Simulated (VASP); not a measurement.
# C9N in VASP: notebook

One slab, C9N, is run at these levels: PBE; tasks: single point.

All numbers are computed with VASP 6.6.1; they aren't measurements. Logs are shortened: lines on timing, memory, paths and dates and some standing lists are left out, and cuts for length are marked.

## (1) The structure

The cell holds a slab with vacuum, 20 atoms: a = 7.398 Å, b = 7.398 Å, c = 13.000 Å, α = 90.00°, β = 90.00°, γ = 120.00°.

The cell was built by a generator and needn't be a form met in nature.

## (2) Single point, PBE

File INCAR:

```
SYSTEM = C9N
ALGO     = Normal         ! electronic algorithm
EDIFF    = 1E-6           ! SCF threshold, eV
ENCUT    = 520            ! plane-wave cutoff, eV
GGA      = PE             ! functional
ISIF     = 2              ! what is computed and relaxed
ISMEAR   = 0              ! smearing method
LASPH    = .True.         ! aspherical terms in the spheres
LCHARG   = .True.         ! write CHGCAR
LELF     = .True.         ! ELF
LREAL    = Auto         
LVHAR    = .True.       
LWAVE    = .False.        ! write WAVECAR
NBANDS   = 57             ! bands
NELM     = 100            ! most SCF steps
PREC     = Accurate       ! precision mode
SIGMA    = 0.02           ! smearing width, eV
```

File KPOINTS:

```
k-points
0
Gamma
  2 2 1
  0 0 0
```

File POSCAR:

```
C9N
1.0
    7.3980000000      0.0000000000      0.0000000000
   -3.6990000000      6.4068560000      0.0000000000
    0.0000000000      0.0000000000     13.0000000000
C N
18 2
Direct
    0.0065294230      0.0129631445      0.0651334615
    0.2297301957      0.1258807752      0.0693240000
    0.0087618273      0.3460364959      0.0666983077
    0.2282402673      0.4558449573      0.0667356923
    0.0072918987      0.6759995854      0.0693423077
    0.2304846410      0.7889365704      0.0651878462
    0.3434387246      0.0121388712      0.0693396154
    0.5602027587      0.1175974612      0.0734920769
    0.3351789326      0.3426409147      0.0735483846
    0.5583887670      0.4610532842      0.1031386923
    0.3403678262      0.6790419513      0.0666297692
    0.5635944928      0.7912100725      0.0667896154
    0.6734172856      0.0106807458      0.0667416923
    0.8966237459      0.1228398141      0.0665806154
    0.6786425370      0.3408192724      0.1030146923
    0.9018428765      0.4592553664      0.0734670769
    0.6768063637      0.6842950739      0.0736218462
    0.8935591393      0.7897460158      0.0693598462
    0.6681248503      0.3513589193      0.2204867692
    0.5691437017      0.4501789958      0.2205986154
```

Potentials or basis: VASP PAW PBE potentials, release 64 (C, N).

On the command line:

```bash
$ cat potpaw_PBE.64/C/POTCAR potpaw_PBE.64/N/POTCAR > POTCAR
$ mpirun -np 1 vasp_std > vasp.out
```

OUTCAR:

```text
SYSTEM = C9N
   EDIFF = 1E-6
   ENCUT = 520
   GGA = PE
   ISIF = 2
   ISMEAR = 0
   LASPH = .True.
   LREAL = Auto
   NELM = 100
   PREC = Accurate

 ion  position               nearest neighbor table
   1  0.007  0.013  0.065-  14 1.41   2 1.43  18 1.43
   2  0.230  0.126  0.069-   9 1.39   1 1.43   7 1.46
   3  0.009  0.346  0.067-   4 1.41  16 1.41  14 1.43
   4  0.228  0.456  0.067-   3 1.41   9 1.41  11 1.43
   5  0.007  0.676  0.069-  16 1.39   6 1.43  18 1.46
   6  0.230  0.789  0.065-  11 1.41   5 1.43   7 1.43
   7  0.343  0.012  0.069-   8 1.39   6 1.43   2 1.46
   8  0.560  0.118  0.073-   7 1.39  13 1.41  15 1.48
   9  0.335  0.343  0.074-   2 1.39   4 1.41  10 1.48
  10  0.558  0.461  0.103-  17 1.48   9 1.48  20 1.53  15 1.54
  11  0.340  0.679  0.067-   6 1.41   4 1.43  12 1.43
  12  0.564  0.791  0.067-  13 1.41  17 1.41  11 1.43
  13  0.673  0.011  0.067-  12 1.41   8 1.41  14 1.43
  14  0.897  0.123  0.067-   1 1.41   3 1.43  13 1.43
  15  0.679  0.341  0.103-  16 1.48   8 1.48  19 1.53  10 1.54
  16  0.902  0.459  0.073-   5 1.39   3 1.41  15 1.48
  17  0.677  0.684  0.074-  18 1.39  12 1.41  10 1.48
  18  0.894  0.790  0.069-  17 1.39   1 1.43   5 1.46
  19  0.668  0.351  0.220-  20 1.27  15 1.53
  20  0.569  0.450  0.221-  19 1.27  10 1.53

  LATTYP: Found a hexagonal cell.
 ALAT       =     7.3980000000
 C/A-ratio  =     1.7572316842

  Lattice vectors:

 A1 = (   7.3980000000,   0.0000000000,   0.0000000000)
 A2 = (  -3.6990000000,   6.4068560000,   0.0000000000)
 A3 = (   0.0000000000,   0.0000000000,  13.0000000000)

Analysis of symmetry for initial positions (statically):
=====================================================================
 Subroutine PRICEL returns:
 Original cell was already a primitive cell.

 Routine SETGRP: Setting up the symmetry group for a
 hexagonal supercell.

 Subroutine GETGRP returns: Found  1 space group operations
 (whereof  1 operations were pure point group operations)
 out of a pool of 24 trial point group operations.

The static configuration has the point symmetry C_1 .

Analysis of symmetry for dynamics (positions and initial velocities):
=====================================================================
 Subroutine PRICEL returns:
 Original cell was already a primitive cell.

 Routine SETGRP: Setting up the symmetry group for a
 hexagonal supercell.

 Subroutine GETGRP returns: Found  1 space group operations
[... 123 lines left out ...]
   NFREE  =      0    steps in history (QN), initial steepest desc. (CG)
   ISIF   =      2    stress and relaxation
   ISYM   =      2    0-nonsym 1-usesym 2-fastsym
   POTIM  = 0.5000    time-step for ionic-motion
   TEBEG  =    0.0;   TEEND  =   0.0 temperature during run
   PSTRESS=    0.0 pullay stress
   NELECT =      82.0000    total number of electrons
   NUPDOWN=      -1.0000    fix difference up-down
   EMIN   =  10.00;   EMAX   =-10.00  energy-range for DOS
   EFERMI =   0.00;   METHOD = LEGACY
   ISMEAR =     0;   SIGMA  =   0.02  broadening in eV -4-tet -1-fermi 0-gaus
   EFERMI_NEDOS =   21; number of points for ismear=-14 and -15
   IALGO  =     38    algorithm
   IMIX   =      4    mixing-type and parameters
     AMIX     =   0.40;   BMIX     =  1.00
     AMIX_MAG =   1.60;   BMIX_MAG =  1.00
  volume/ion in A,a.u.               =      30.81       207.91
  Fermi-wavevector in a.u.,A,eV,Ry     =   0.835818  1.579468  9.504925  0.698592
  Thomas-Fermi vector in A             =   1.949440
   LORBIT       =      0    0 simple, 1 ext, 2 COOP (PROOUT), +10 PAW based schemes
   GGA     = PE    functional components
   LHFCALC =     F    Hartree Fock is set to
   AEXX    =    0.0000 exact exchange contribution
   IVDW    =     0    specifies the selected vdW correction
   LEPSILON=     F    determine dielectric tensor
   LRPA    =     F    only Hartree local field effects (RPA)
 non-spin polarized calculation
 Gauss-broadening in eV      SIGMA  =   0.02
  energy-cutoff  :      520.00
  volume of cell :      616.17
 maximum number of plane-waves:     16651
 NGX is ok and might be reduce to    56
   NGX = 27   NGY = 27   NGZ = 49

 number of electron      81.9999997 magnetization

 Free energy of the ion-electron system (eV)
  ---------------------------------------------------
  ext. energy  EPLUGINS =         0.00000000
  ---------------------------------------------------
  free energy    TOTEN  =      -177.80740917 eV

  energy without entropy =     -177.80740917  energy(sigma->0) =     -177.80740917

 E-fermi :  -2.2564     XC(G=0):  -3.6930

 val. band max:       -2.3563808524   @ k =   0.0000   0.0000   0.0000
 cond. band min:      -1.9767428985   @ k =   0.0000   0.0000   0.0000
 fundamental gap:      0.3796379539
 Fermi energy:        -2.2563983790

 k-point     1 :       0.0000    0.0000    0.0000
  band No.  band energies     occupation
      1     -24.8136      2.00000
      2     -21.5016      2.00000
      3     -19.3542      2.00000
      4     -19.2534      2.00000
      5     -19.1305      2.00000
      6     -19.1273      2.00000
[... 213 lines left out ...]
     52       3.6652      0.00000
     53       4.1260      0.00000
 [bands above 53 left out]

------------------------ aborting loop because EDIFF is reached ----------------------------------------

  FORCE on cell =-STRESS in cart. coord.  units (eV):
  Direction    XX          YY          ZZ          XY          YZ          ZX
  --------------------------------------------------------------------------------------
  -------------------------------------------------------------------------------------
  Total        6.6408128      3.8117506      0.0289891     -2.4790581      0.0102634     -0.0244032
  in kB       17.2674886      9.9113410      0.0753778     -6.4460644      0.0266870     -0.0634533
  external PRESSURE =       9.0847358 kB  Pullay stress =       0.0000000 kB

 VOLUME and BASIS-vectors are now :
 -----------------------------------------------------------------------------
  energy-cutoff  :      520.00
  volume of cell :      616.17
      direct lattice vectors                 reciprocal lattice vectors
     7.398000000  0.000000000  0.000000000     0.135171668  0.078041398  0.000000000
    -3.699000000  6.406856000  0.000000000     0.000000000  0.156082796  0.000000000
     0.000000000  0.000000000 13.000000000     0.000000000  0.000000000  0.076923077

 POSITION                                       TOTAL-FORCE (eV/Angst)
 -----------------------------------------------------------------------------------
      0.00035      0.08305      0.84673         0.006276     -0.009011     -0.002120
      1.23391      0.80650      0.90121         0.012766     -0.014140     -0.007524
     -1.21517      2.21701      0.86708        -0.016749      0.002582     -0.004272
      0.00235      2.92053      0.86756         0.010546      0.001888     -0.001524
     -2.44658      4.33103      0.90145        -0.020552      0.023452     -0.007634
     -1.21315      5.05460      0.84744        -0.001766      0.002005     -0.002525
[... 12 lines left out ...]
      3.64311      2.25111      2.86633         0.180172     -0.106486      0.067343
      2.54531      2.88423      2.86778        -0.185921      0.108453      0.066380
 -----------------------------------------------------------------------------------
    total drift:                               -0.017865      0.021061      0.004075

  FREE ENERGIE OF THE ION-ELECTRON SYSTEM (eV)
  ---------------------------------------------------
  free  energy   TOTEN  =      -177.8074091667 eV

  energy  without entropy=     -177.8074091667  energy(sigma->0) =     -177.80740917
```

stdout:

```text
POSCAR found type information on POSCAR C N
 POSCAR found :  2 types and      20 ions
 scaLAPACK will be used
 LDA part: xc-table for (Slater+PW92), standard interpolation
 POSCAR, INCAR and KPOINTS ok, starting setup
 FFT: planning ... GRIDC
 FFT: planning ... GRID_SOFT
 FFT: planning ... GRID
 WAVECAR not read
 entering main loop
```

It took 7.2 min on 1 thread of Intel Xeon Platinum 8488C (Sapphire Rapids), shared host; peak memory 0.61 GiB.

Results:

| Property | Result |
| --- | --- |
| Free energy | -177.8074 eV |
| Largest force | 0.225 eV/Å |
| Band gap on the k mesh | 0.38 eV, direct |

Forces on the atoms (eV/Å):
```
C    0.006 -0.009 -0.002
C    0.013 -0.014 -0.008
C   -0.017  0.003 -0.004
C    0.011  0.002 -0.002
C   -0.021  0.023 -0.008
C   -0.002  0.002 -0.003
C   -0.019  0.009 -0.001
C    0.007  0.010  0.000
C    0.012  0.013  0.002
C   -0.035  0.020 -0.049
C    0.004 -0.004 -0.003
C    0.001 -0.014 -0.001
C   -0.011  0.011 -0.002
C   -0.011  0.007  0.000
C    0.044 -0.027 -0.046
C   -0.003 -0.012 -0.002
C    0.000 -0.011 -0.003
C    0.026 -0.010 -0.003
N    0.180 -0.106  0.067
N   -0.186  0.108  0.066
```

Levels at points of the mesh, in eV from the valence-band top:
```
           k point  band 39  band 40  band 41  band 42  band 43  band 44
(0.00, 0.00, 0.00)    -1.38    -1.31     0.00     0.38     1.76     2.03
(0.50, 0.00, 0.00)    -2.29    -2.18    -0.60     1.19     1.63     2.19
(0.00, 0.50, 0.00)    -2.29    -2.18    -0.60     1.19     1.63     2.19
(0.50, 0.50, 0.00)    -2.32    -2.14    -0.17     0.45     1.94     2.26
```

Caveat: the k mesh is coarse (spacing up to 0.49 Å⁻¹), so the values aren't converged.

## (3) Single point, PBE

File INCAR:

```
  PREC = Accurate
  ENCUT = 520
  EDIFF = 1E-6
  ISMEAR = 0
  SIGMA = 0.02
  LREAL = Auto
  LASPH = T
  NELM = 100
  ALGO = Fast
  ISIF = 2
  LWAVE = F
  LCHARG = F
  GGA = PE
  NBANDS = 57
```

File KPOINTS:

```
Automatic mesh
0
Gamma
  2 2 1
```

File POSCAR:

```
C9N
1.0
    7.3980000000      0.0000000000      0.0000000000
   -3.6990000000      6.4068560000      0.0000000000
    0.0000000000      0.0000000000     13.0000000000
C N
18 2
Direct
    0.0065294168      0.0129631677      0.0651334666
    0.2297302400      0.1258807900      0.0693239682
    0.0087618196      0.3460365698      0.0666982894
    0.2282403075      0.4558450043      0.0667356876
    0.0072919003      0.6759995431      0.0693423434
    0.2304846507      0.7889365429      0.0651878051
    0.3434387236      0.0121388281      0.0693395880
    0.5602026983      0.1175974406      0.0734920444
    0.3351789226      0.3426409259      0.0735484079
    0.5583888387      0.4610533092      0.1031387128
    0.3403678414      0.6790419471      0.0666297715
    0.5635944846      0.7912101386      0.0667895756
    0.6734172020      0.0106806883      0.0667416991
    0.8966237867      0.1228398647      0.0665806108
    0.6786425923      0.3408192772      0.1030146623
    0.9018428013      0.4592553345      0.0734671060
    0.6768063196      0.6842950601      0.0736218504
    0.8935591488      0.7897460403      0.0693598165
    0.6681248616      0.3513589202      0.2204867722
    0.5691437940      0.4501790472      0.2205986524
```

Potentials or basis: VASP PAW PBE potentials, release 64 (C, N).

On the command line:

```bash
$ cat potpaw_PBE.64/C/POTCAR potpaw_PBE.64/N/POTCAR > POTCAR
$ mpirun -np 1 vasp_std > vasp.out
```

Run time: 7.5 min. Hardware: 1 thread of Intel Xeon Platinum 8488C (Sapphire Rapids), shared host; peak memory 0.67 GiB.

Results (log left out):

- Free energy: -177.8074 eV
- Largest force: 0.225 eV/Å
- Band gap on the k mesh: 0.38 eV, direct

Forces on the atoms (eV/Å):
```
C    0.006 -0.009 -0.002
C    0.013 -0.014 -0.007
C   -0.017  0.003 -0.004
C    0.011  0.002 -0.001
C   -0.021  0.023 -0.008
C   -0.002  0.002 -0.002
C   -0.019  0.009 -0.001
C    0.007  0.010  0.000
C    0.013  0.013  0.002
C   -0.035  0.020 -0.049
C    0.004 -0.004 -0.003
C    0.001 -0.014 -0.001
C   -0.011  0.011 -0.002
C   -0.011  0.007  0.000
C    0.044 -0.027 -0.046
C   -0.003 -0.012 -0.002
C    0.000 -0.011 -0.003
C    0.026 -0.010 -0.003
N    0.180 -0.106  0.067
N   -0.186  0.108  0.066
```

Levels at points of the mesh, in eV from the valence-band top:
| k point | band 38 | band 39 | band 40 | band 41 | band 42 | band 43 | band 44 | band 45 |
| --- | --- | --- | --- | --- | --- | --- | --- | --- |
| (0.00, 0.00, 0.00) | -2.47 | -1.38 | -1.31 | 0.00 | 0.38 | 1.76 | 2.02 | 2.97 |
| (0.50, 0.00, 0.00) | -2.31 | -2.29 | -2.18 | -0.60 | 1.19 | 1.63 | 2.19 | 2.71 |
| (0.00, 0.50, 0.00) | -2.31 | -2.29 | -2.18 | -0.60 | 1.19 | 1.63 | 2.19 | 2.71 |
| (0.50, 0.50, 0.00) | -2.36 | -2.32 | -2.14 | -0.17 | 0.45 | 1.94 | 2.26 | 2.71 |

Caveat: the k mesh is coarse (spacing up to 0.49 Å⁻¹), so the values aren't converged. A hybrid or GW would open this gap; PBE tends to underestimate it.
